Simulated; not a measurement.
Theory: DFT PBE, scalar-relativistic, plane waves, PAW. Cutoff 420 eV, Γ-centred meshes of about 0.25 Å⁻¹ or finer for metals and 0.3 Å⁻¹ for insulators (2π included), Gaussian smearing. No spin polarisation.

Relaxed structures of Zr₅N₂, with energies over the first row. Coordination counts Zr atoms around N (those within 1.25 times the shortest such distance or 1.15 times the sum of covalent radii, 1.27 where that leaves under three).

```tsv
#	form	sites	V (Å³/atom)	coordination	ΔE (meV/atom)
1	P6_3/mmc	Zr 4f, 4f, 2c; N 4e	17.5	N 6	0
2	P-3m1	Zr 2d, 2d, 1a; N 2c	17.5	N 6	0
3	P-3m1	Zr 1a, 2d, 2d; N 2d	17.1	N 6	27
```

A further structure, relaxed alike:

```xyz
7
Lattice="1.6325 0.9425 13.2493 -1.6325 0.9425 13.2493 0.0000 -1.8850 13.2493" Properties=species:S:1:pos:R:3 pbc="T T T"
Zr    0.0000    0.0000   23.7869
Zr    0.0000    0.0000    8.0247
Zr    0.0000    0.0000   15.9611
Zr    0.0000    0.0000   31.7233
Zr    0.0000    0.0000    0.0000
N     0.0000    0.0000   35.7658
N     0.0000    0.0000    3.9823
```

Problem. Place it among the others.

Solution. It falls between rows 2 and 3, 12 meV/atom above row 1, with space group R-3m (No. 166) and 17.5 Å³/atom. Counting Zr atoms around N, this cell and row 1 both have N 6. Zr on a site of symmetry 3m has 3 N at 2.27 Å and 12 Zr at 3.14–3.30 Å; Zr on a second site of symmetry 3m is surrounded by 3 N at 2.26 Å and 12 Zr at 3.14–3.38 Å; around Zr on a site of symmetry -3m lie 12 Zr at 3.26–3.30 Å; around N lie 6 Zr at 2.26–2.27 Å.

The k mesh leaves some 4 meV/atom of noise in the energy of each metallic cell. A magnetic state wasn't ruled out in cells without spin, among them P6_3/mmc. Trial moments fell under 0.15 μB along the way in P6_3/mmc, P-3m1 and R-3m; another start might hold them. With atoms moved at random, row 1 came back, yet its phonons dip to 17i cm⁻¹, so its stability is open. With atoms moved at random, row 2 came back. Row 3 and the further cell had no clear such test and can be saddle points.

Wall-clock times, where recorded: PBE single point (4 runs, 7 to 14 atoms), 9.1 to 25 s each on one thread; PBE cell relaxation (4 runs, 7 to 14 atoms), 76 s to 3.4 min each on one thread; PBE phonon run, 7.7 min on 3 threads. They ran on Intel Xeon 6975P-C (Granite Rapids). Launch command of the longest: `dft run input.yaml --threads 3 --pin off --max-ram 7680MiB --backend cpu --events-out ev --progress --plain --runs-dir out`. Each time covers all that its run computed. The hosts were shared, so the times are rough. The program was a development build.
